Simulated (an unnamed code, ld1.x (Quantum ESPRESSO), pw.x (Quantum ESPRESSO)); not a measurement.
**From atom to crystal: ultrasoft potential for Be**

beryllium (Be), ultrasoft, made with ld1.x (Quantum ESPRESSO) 7.5 (LDA (PW92), scalar-relativistic). Core [He], reference 2s2 2p0. Waves: 2s (bound): rcut 1.65, rcutus 2.00 bohr; 2s channel at 0.05 Ry: rcut 1.65, rcutus 2.00 bohr; 2p (bound, empty): rcut 4.25, rcutus 4.70 bohr; 2p channel at 2.7 Ry: rcut 4.25, rcutus 4.70 bohr. Local part: all-electron potential smoothed inside 3.55 bohr (lloc = -1). Core correction: a·sin(br)/r model core, default radius (core density twice the valence density). Augmentation charge: PSQ, radius 1.30 bohr.

Atomic tests: cutoffs needed: 6 Ry and 6 Ry (the cutoffs (Ry, on a coarse ladder) from which the occupation-weighted sum of valence levels, in a spherical-Bessel basis at the reference potential, stays within 10 and 1 mRy of its value at 400 Ry); ghost test: no extra level below or beside the all-electron valence levels (s, p, d, f tested) (spherical-Bessel basis up to 400 Ry, 20 bohr box); configuration tests: test run stopped at test 5 of 7 (negative rho).

Crystal test: fcc Be in pw.x 7.5, no spin, 18³ k-points, Fermi–Dirac smearing 0.01 Ry, cutoffs 40/360 Ry. The lattice is a test structure that the element need not adopt, and mesh and smearing are coarse.

pw.x input:

```
&control
  calculation='scf', prefix='x', pseudo_dir='./', outdir='./tmp', tstress=.true., disk_io='low'
/
&system
  ibrav=0, nat=1, ntyp=1, ecutwfc=40, ecutrho=360, nbnd=8,
  occupations='smearing', smearing='fd', degauss=0.01
/
&electrons
  conv_thr=1e-09, mixing_beta=0.4, electron_maxstep=70
/
ATOMIC_SPECIES
Be 1.0 Be.UPF
CELL_PARAMETERS angstrom
  0.00000000 1.55637334 1.55637334
  1.55637334 0.00000000 1.55637334
  1.55637334 1.55637334 0.00000000
ATOMIC_POSITIONS crystal
Be 0.0000 0.0000 0.0000
K_POINTS automatic
18 18 18 0 0 0
```

```bash
pw.x < Be.scf.in > Be.scf.out
```

How does the run end?

Failed (cdiaghg: S matrix not positive definite). The largest radius (4.70 bohr) exceeds half the bond length (2.08 bohr), so the spheres overlap, which is one possible source of error among others. Atomic configuration tests: test run stopped at test 5 of 7 (negative rho). The log shows:

```
Message from routine setup:
     using ibrav=0 with symmetry is DISCOURAGED, use correct ibrav instead
     lattice parameter (alat)  =       4.1594  a.u.
     unit-cell volume          =      50.8824 (a.u.)^3
     number of electrons       =         2.00
     number of Kohn-Sham states=            8
     kinetic-energy cutoff     =      40.0000  Ry
     charge density cutoff     =     360.0000  Ry
     scf convergence threshold =      1.0E-09
     Exchange-correlation= PW
     number of k points=   195  Fermi-Dirac smearing, width (Ry)=  0.0100
     Error in routine cdiaghg (16):
     S matrix not positive definite
```
